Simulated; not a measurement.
**What DFT gives for CdGe**

```xyz
2
Lattice="-0.0621 2.8111 2.8458 2.8434 -0.0739 2.8576 2.8133 2.7928 -0.0438" Properties=species:S:1:pos:R:3 pbc="T T T"
Cd    2.8353    0.0558    2.9742
Ge    1.5399    1.3376    1.5184
```

Method: PBEsol, spin-orbit coupling; PAW, plane waves to 420 eV, 5×5×6 Γ-centred mesh, fermi-dirac occupations (width 0.1 eV), atoms fixed.

The state carries no moments; the state need not be the lowest.

Question: Metal or insulator?

Answer: It is a metal, with about 1.4 states/eV a cell as the mean within 0.25 eV of the Fermi level, mostly Ge p (81 %).

Question: Is the cell too large or too small?

Answer: The pressure is 12.2 GPa (compression positive), so with the atoms held at these fractions the cell would first expand; the forces are large, so a full relaxation may end otherwise. The principal stresses 0.6, 12.5, 23.4 GPa differ, so its shape would change too.

Question: Which element gives electrons and which takes them?

Answer: Bader charges in e: Cd -0.01, Ge +0.01. In the mean Ge gives up most and Cd takes most.

Question: Which atom feels the largest force, and which way?

Answer: The largest is on Ge2 (and as large on other atoms): 1.47 eV/Å, components (-0.70, 1.29, -0.07). It makes 141° with the line to a nearest neighbour, Cd1 at 2.33 Å, pointing away from it.

Origin: a known structure type with other elements, at an estimated volume, so it need not be a known compound. Caveats: the k mesh is coarse if the cell is a metal.

The run behind this (2 atoms in its input) took 23 s on 2 threads (processor not recorded). The program was a development build.
